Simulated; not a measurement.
A relaxation computed with an electronic-structure code, from input to last step.

```yaml
crystal:
  lattice:
    - [2.0455153526, 1.1809788394, 6.177979634]
    - [-2.0455153526, 1.1809788394, 6.177979634]
    - [0.0, -2.3619576789, 6.177979634]
  atoms:
    - { symbol: Ca, position: [0.0, 0.0, 0.0] }
    - { symbol: Sb, position: [0.75, 0.75, 0.75] }
    - { symbol: Sb, position: [0.25, 0.25, 0.25] }
basis:
  ecutwfc: 420
kpoints:
  mp_grid: { grid: [6, 6, 6] }
hamiltonian:
  xc: pbe
scf:
  occupations: { method: gaussian, width: 0.1 }
  lower_state_search: "off"
output:
  forces: true
  stress: true
  eigenvalues: true
relax:
  adjacent_minimum: "off"
  f_tol: 0.04
  max_steps: 70
  cell: { stress_tol: 0.4 }
```

```bash
dft run input.yaml --threads 1 --pin off --max-ram 2560MiB --backend cpu --events-out ev --progress --plain --runs-dir out
```

Computed with DFT PBE, scalar-relativistic, plane waves, PAW.

Of 8 frames 8 are shown, positions in Å and forces in eV/Å; the SCF threshold varies from step to step. Steps run on the plane waves of an earlier cell, with a Pulay correction in the pressure. The basis is chosen afresh for the last frame, the zero of the energies, and at times for earlier ones too; energy and pressure step there, also at an unchanged geometry.

```xyz
3
Lattice="2.0455 1.1810 6.1780 -2.0455 1.1810 6.1780 0.0000 -2.3620 6.1780" Properties=species:S:1:pos:R:3:forces:R:3 pbc="T T T" step=1 free_energy_over_end_meV_per_atom=824.20 pressure_GPa=9.22
Ca    0.0000    0.0000    0.0000    0.0000    0.0000    0.0000
Sb    0.0000    0.0000   13.9005    0.0000    0.0000    2.2445
Sb    0.0000    0.0000    4.6335    0.0000    0.0000   -2.2445
3
Lattice="2.1042 1.2149 6.1375 -2.1042 1.2149 6.1375 0.0000 -2.4297 6.1375" Properties=species:S:1:pos:R:3:forces:R:3 pbc="T T T" step=2 free_energy_over_end_meV_per_atom=445.96 pressure_GPa=2.47
Ca    0.0000    0.0000    0.0000    0.0000    0.0000    0.0000
Sb    0.0000    0.0000   14.0029    0.0000    0.0000    2.0574
Sb    0.0000    0.0000    4.4095    0.0000    0.0000   -2.0574
3
Lattice="2.1216 1.2249 6.0464 -2.1216 1.2249 6.0464 0.0000 -2.4498 6.0464" Properties=species:S:1:pos:R:3:forces:R:3 pbc="T T T" step=3 free_energy_over_end_meV_per_atom=171.59 pressure_GPa=0.07
Ca    0.0000    0.0000    0.0000    0.0000    0.0000    0.0000
Sb    0.0000    0.0000   13.9860    0.0000    0.0000    1.7302
Sb    0.0000    0.0000    4.1531    0.0000    0.0000   -1.7302
3
Lattice="2.1242 1.2264 5.9433 -2.1242 1.2264 5.9433 0.0000 -2.4529 5.9433" Properties=species:S:1:pos:R:3:forces:R:3 pbc="T T T" step=4 free_energy_over_end_meV_per_atom=13.87 pressure_GPa=0.52
Ca    0.0000    0.0000    0.0000    0.0000    0.0000    0.0000
Sb    0.0000    0.0000   13.9343    0.0000    0.0000    0.4550
Sb    0.0000    0.0000    3.8957    0.0000    0.0000   -0.4550
3
Lattice="2.1524 1.2427 5.8969 -2.1524 1.2427 5.8969 0.0000 -2.4854 5.8969" Properties=species:S:1:pos:R:3:forces:R:3 pbc="T T T" step=5 free_energy_over_end_meV_per_atom=2.84 pressure_GPa=0.11
Ca    0.0000    0.0000    0.0000    0.0000    0.0000    0.0000
Sb    0.0000    0.0000   13.8566    0.0000    0.0000    0.1975
Sb    0.0000    0.0000    3.8341    0.0000    0.0000   -0.1975
3
Lattice="2.1684 1.2519 5.8668 -2.1684 1.2519 5.8668 0.0000 -2.5039 5.8668" Properties=species:S:1:pos:R:3:forces:R:3 pbc="T T T" step=6 free_energy_over_end_meV_per_atom=0.47 pressure_GPa=-0.07
Ca    0.0000    0.0000    0.0000    0.0000    0.0000    0.0000
Sb    0.0000    0.0000   13.8086    0.0000    0.0000    0.0448
Sb    0.0000    0.0000    3.7918    0.0000    0.0000   -0.0448
3
Lattice="2.1706 1.2532 5.8484 -2.1706 1.2532 5.8484 0.0000 -2.5064 5.8484" Properties=species:S:1:pos:R:3:forces:R:3 pbc="T T T" step=7 free_energy_over_end_meV_per_atom=0.27 pressure_GPa=0.04
Ca    0.0000    0.0000    0.0000    0.0000    0.0000    0.0000
Sb    0.0000    0.0000   13.7725    0.0000    0.0000    0.0044
Sb    0.0000    0.0000    3.7727    0.0000    0.0000   -0.0044
3
Lattice="2.1706 1.2532 5.8484 -2.1706 1.2532 5.8484 0.0000 -2.5064 5.8484" Properties=species:S:1:pos:R:3:forces:R:3 pbc="T T T" step=8 free_energy_over_end_meV_per_atom=0.00 pressure_GPa=0.05
Ca    0.0000    0.0000    0.0000    0.0000    0.0000    0.0000
Sb    0.0000    0.0000   13.7725    0.0000    0.0000    0.0045
Sb    0.0000    0.0000    3.7727    0.0000    0.0000   -0.0045
```

The start puts this composition into another compound's structure type, which needn't suit it. At the end the space group is R-3m (tolerance 0.05 Å).

It took 9.6 s on 1 thread of AMD EPYC 9R45 96-Core Processor (Zen 5), with other jobs on the host, peak memory 0.46 GiB.

The k mesh is coarse.